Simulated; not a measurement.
**AcClO (PbFCl type): exact exchange against the cheap answer**

An exercise on one series of results from a longer session: the logs are not shown, and one member is left open.

Program: an electronic-structure code. Level of theory: DFT at several levels, plane waves, PAW. These are calculated values, not measurements.

1 further run of the same task is left out (set aside as unsound or not needed).

### The structure to begin with

The structure is tetragonal, space group P4/nmm (No. 129). The conventional cell has a = 4.244 Å, b = 4.244 Å, c = 7.099 Å, α = 90.00°, β = 90.00°, γ = 90.00°. Ac (site symmetry 4mm) has 4 O at 2.47 Å and 5 Cl at 3.20 to 3.29 Å as nearest neighbours. O (site symmetry -4m2) is surrounded by 4 Ac at 2.47 Å. Around Cl (site symmetry 4mm) lie 5 Ac at 3.20 to 3.29 Å.

Structure file:

```xyz
6
Lattice="4.2442 0.0000 0.0000 0.0000 4.2442 0.0000 0.0000 0.0000 7.0993" Properties=species:S:1:pos:R:3 pbc="T T T"
Ac    2.1221    0.0000    1.2703
Ac    0.0000    2.1221    5.8291
O     0.0000    0.0000    0.0000
O     2.1221    2.1221    0.0000
Cl    2.1221    0.0000    4.4746
Cl    0.0000    2.1221    2.6247
```

At PBE, an earlier run found 1.67 GPa for this cell of 21.314 Å³/atom (6×6×4 mesh), gap on the mesh 4.35 eV.

All runs below keep this geometry.

Levels to run, all on a 4×4×2 mesh: PBE; PBE0 form (fraction 1/ε∞); LC-ωPBE; HSE06 form (fraction 0.4). Hardware: 8 threads of Arm Neoverse V1, shared host.

The first run:

input.yaml

```yaml
crystal:
  lattice:
    - [4.2442141776, 0.0, 0.0]
    - [0.0, 4.2442141776, 0.0]
    - [0.0, 0.0, 7.0993330895]
  atoms:
    - { symbol: Ac, position: [0.5, 0.0, 0.1789298436] }
    - { symbol: Ac, position: [0.0, 0.5, 0.8210701564] }
    - { symbol: O, position: [0.0, 0.0, 0.0] }
    - { symbol: O, position: [0.5, 0.5, 0.0] }
    - { symbol: Cl, position: [0.5, 0.0, 0.6302849976] }
    - { symbol: Cl, position: [0.0, 0.5, 0.3697150024] }
basis:
  ecutwfc: 600
  ecutrho_ratio: 5
kpoints:
  mp_grid: { grid: [4, 4, 2] }
hamiltonian:
  xc: pbe
scf:
  occupations: { method: gaussian, width: 0.05 }
output:
  forces: true
  stress: true
  eigenvalues: true
  populations: true
  hubbard: { sites: [{ species: Ac, l: f }] }
  write_density: true
  write_potential: true
  elf: true
  volumetric_format: npy
```

The run is started by

```
dft run input.yaml --threads 8 --pin off --max-ram 12288MiB --backend cpu --events-out ev --progress --plain --runs-dir out
```

Among the steps run: PBE; PBE0 form (fraction 1/ε∞); LC-ωPBE; HSE06 form (fraction 0.4).

One table of the session follows, with a row left open; its other results are not shown here.

It belongs to the step «The sweep». 

```
                    level  gap on the mesh (eV)
                      PBE                  4.35
PBE0 form (fraction 1/ε∞)                     ?
                  LC-ωPBE                 10.92
HSE06 form (fraction 0.4)                  6.57
```

**Question.** Estimate the row for PBE0 form (fraction 1/ε∞).

**Answer.** gap on the mesh (eV): 6.43. In the column «gap on the mesh (eV)» it lies between PBE (4.35) and HSE06 form (fraction 0.4) (6.57).

Against 4.35 eV at PBE, the runs with exact exchange give 6.43 (PBE0 form (fraction 1/ε∞)) to 10.92 eV (LC-ωPBE). Gaps are over this coarse mesh alone, and total energies of different levels can't be compared. The program warned that the SCF threshold is loose for the stress of this hybrid run.

Caveats from the session: Warnings in the runs' records: stress scf threshold loose, stress exchange threshold loose.

Time and hardware: 5 timed runs behind this (inputs of 6 atoms) took 2.3 s to 2.6 min of wall time each (median 2.3 min), on 8 threads of Arm Neoverse V1. Among them: PBE single point, 2.3 s; PBE fixed-volume relaxation, 22 s; LC-wPBE single point, 2.5 min. The times give a sense of scale, and aren't a controlled comparison. The machines were shared, and the program was a development build.
